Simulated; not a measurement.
# AgI: the cost of one run

Computed with an electronic-structure code (DFT LDA, scalar-relativistic, unless a step's input says otherwise).

## (1) The structure to begin with

It takes space group P4/nmm (No. 129, tetragonal). Conventional cell: a = 4.580 Å, b = 4.580 Å, c = 6.000 Å, α = 90.00°, β = 90.00°, γ = 90.00°. Ag (site symmetry -4m2) has 4 I at 2.91 Å and 4 Ag at 3.24 Å as nearest neighbours. I (site symmetry 4mm) has 4 Ag at 2.91 Å as nearest neighbours.

Coordinates:

```cif
data_structure
_symmetry_space_group_name_H-M 'P4/nmm:1'
_symmetry_Int_Tables_number 129
_cell_length_a 4.5800
_cell_length_b 4.5800
_cell_length_c 6.0000
_cell_angle_alpha 90.000
_cell_angle_beta 90.000
_cell_angle_gamma 90.000
_cell_volume 125.86
loop_
_atom_site_label
_atom_site_type_symbol
_atom_site_symmetry_multiplicity
_atom_site_Wyckoff_symbol
_atom_site_fract_x
_atom_site_fract_y
_atom_site_fract_z
_atom_site_occupancy
Ag1 Ag 2 a 0.00000 0.00000 0.00000 1
I1 I 2 c 0.50000 0.00000 0.30000 1
```

The file gives the conventional cell by its symmetry; the runs use the cell typed in the input.

Atoms are numbered in the order of the input: Ag1, Ag2, I3, I4.

## (2) After the deformation

Space group P4/nmm before, P4/nmm after.

## (3) Full-potential LAPW

Input file input.yaml:

```yaml
crystal:
  lattice:
    - [4.4884, 0.0, 0.0]
    - [0.0, 4.4884, 0.0]
    - [0.0, 0.0, 6.0]
  atoms:
    - { symbol: Ag, position: [0.0, 0.0, 0.0] }
    - { symbol: Ag, position: [0.5, 0.5, 0.0] }
    - { symbol: I, position: [0.5, 0.0, 0.3] }
    - { symbol: I, position: [0.0, 0.5, 0.7] }
kpoints:
  mp_grid: { grid: [6, 6, 5] }
  band_path:
    path:
      - [0.0, 0.0, 0.0]
      - [0.0, 0.5, 0.0]
      - [0.5, 0.5, 0.0]
      - [0.0, 0.0, 0.0]
      - [0.0, 0.0, 0.5]
      - [0.0, 0.5, 0.5]
      - [0.5, 0.5, 0.5]
      - [0.0, 0.0, 0.5]
      - [0.0, 0.5, 0.0]
    npoints: 5
scf:
  occupations: { method: fermi_dirac, width: 0.02 }
hamiltonian:
  xc: lda
  pseudopotentials: { kind: all_electron, lapw: { basis_error: 0.001 } }
output:
  forces: true
  stress: true
  eigenvalues: true
```

Command:

```bash
dft run input.yaml --threads 1 --pin off --max-ram 4096MiB --backend cpu --events-out ev --progress --plain --runs-dir out
```

What time and memory should one allow on 1 thread of Arm Neoverse V1, shared host?

About 72 s, with a peak of 0.5 GiB.
